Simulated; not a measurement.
# CsFeF3, perovskite type: two electronic states of one cell

Aim: solve CsFeF3, perovskite type (a structure type of another compound, with these elements put in) from each of its saved states, at one geometry and mesh, and see which is lowest and how they differ.

Program: an electronic-structure code. Level of theory: DFT, PBE, with U_eff = 6.27 eV on Fe d, plane waves, PAW. These are calculated values, not measurements.

### Step 1. The cell

It takes space group Pm-3m (No. 221, cubic). The conventional cell has a = 4.302 Å, b = 4.302 Å, c = 4.302 Å, α = 90.00°, β = 90.00°, γ = 90.00°. Around Fe (site symmetry m-3m) lie 6 F at 2.15 Å. F (site symmetry 4/mmm) is surrounded by 2 Fe at 2.15 Å and 4 Cs at 3.04 Å. Cs (site symmetry m-3m) has 12 F at 3.04 Å as nearest neighbours.

As a file:

```
Fe F Cs
1.0
     0.00000    4.30226    4.30226
     4.30226    0.00000    4.30226
     4.30226    4.30226    0.00000
Fe F Cs
2 6 2
Direct
  0.00000 0.00000 0.00000
  0.50000 0.50000 0.50000
  0.75000 0.25000 0.25000
  0.25000 0.75000 0.75000
  0.25000 0.75000 0.25000
  0.75000 0.25000 0.75000
  0.25000 0.25000 0.75000
  0.75000 0.75000 0.25000
  0.25000 0.25000 0.25000
  0.75000 0.75000 0.75000
```

The states: A, Fe1 up, Fe2 up (collinear spin); B, Fe1 up, Fe2 down (collinear spin). Each run reads its own saved solution as saved_state.

### Step 2. State A: the run

File input.yaml:

```yaml
crystal:
  lattice:
    - [0.0, 4.302256, 4.302256]
    - [4.302256, 0.0, 4.302256]
    - [4.302256, 4.302256, 0.0]
  symmetry: { detect: false, time_reversal: true }
  atoms:
    - { symbol: Fe, position: [0.0, 0.0, 0.0], spin: 4.0 }
    - { symbol: Fe, position: [0.5, 0.5, 0.5], spin: 4.0 }
    - { symbol: F, position: [0.75, 0.25, 0.25] }
    - { symbol: F, position: [0.25, 0.75, 0.75] }
    - { symbol: F, position: [0.25, 0.75, 0.25] }
    - { symbol: F, position: [0.75, 0.25, 0.75] }
    - { symbol: F, position: [0.25, 0.25, 0.75] }
    - { symbol: F, position: [0.75, 0.75, 0.25] }
    - { symbol: Cs, position: [0.25, 0.25, 0.25] }
    - { symbol: Cs, position: [0.75, 0.75, 0.75] }
kpoints:
  mp_grid: { grid: [5, 5, 5], shift: [0, 0, 0] }
magnetization:
  spin_polarized: true
scf:
  occupations: { method: gaussian, width: 0.0158 }
  lower_state_search: "off"
  max_iter: 200
hamiltonian:
  pseudopotentials: { kind: paw }
  xc: pbe
  hubbard:
    projectors: all-electron-ortho-atomic
    sites: [{ species: Fe, l: d, u_eff: 6.27 }]
basis:
  ecutwfc: 420
  fft_grid_basis: typed
output:
  forces: true
  stress: true
  eigenvalues: true
  bader: true
  populations: true
  elf: true
  write_potential: true
  volumetric_format: npy
  dos:
    e_range: [-12, 8]
    de: 0.05
    projected: { site_lists: { Cs: [Cs], F: [F], Fe: [Fe] } }
checkpoint:
  read: saved_state
```

### Step 4. State B: the run

input.yaml, as its differences from that of step 2:

```diff
@@ -8,3 +8,3 @@
     - { symbol: Fe, position: [0.0, 0.0, 0.0], spin: 4.0 }
-    - { symbol: Fe, position: [0.5, 0.5, 0.5], spin: 4.0 }
+    - { symbol: Fe, position: [0.5, 0.5, 0.5], spin: -4.0 }
     - { symbol: F, position: [0.75, 0.25, 0.25] }
@@ -19,2 +19,13 @@
   mp_grid: { grid: [5, 5, 5], shift: [0, 0, 0] }
+  band_path:
+    path:
+      - [0.0, 0.0, 0.0]
+      - [0.5, 0.0, 0.5]
+      - [0.5, 0.5, 1.0]
+      - [0.0, 0.0, 0.0]
+      - [1.0, 1.0, 1.0]
+      - [0.5, 0.0, 0.5]
+      - [1.0, 1.0, 1.0]
+      - [0.5, 0.5, 1.0]
+    npoints: 8
 magnetization:
```

(Steps that only read results are left out.)

**Question.** What will these runs give? Wanted: for each run, free energy; largest site moment; size of the net moment; gap; pressure; largest force.

As calculated:

```
state  free energy (meV/atom)  largest site moment (μB)  size of the net moment (μB/cell)  gap (eV)  pressure (GPa)  largest force (eV/Å)  SCF cycles
    A                     3.0                      3.55                              8.00      4.42             2.6                  0.36          11
    B                     0.0                      3.54                              0.00      4.95             2.4                  0.26          10
```

**Reading.** State B wins by 3.0 meV per atom over A. Gaps that take in a band path and gaps read on the mesh alone aren't sampled alike. Every run converged, so convergence alone does not show that a state is the lowest.

Keep in mind: gaps of Fe, Co and Ni magnets can come out low on these datasets.

Timing: two timed runs behind this (inputs of 10 atoms) took 1.8 min of wall time each, on 2 threads (processor not recorded). The program was a development build.
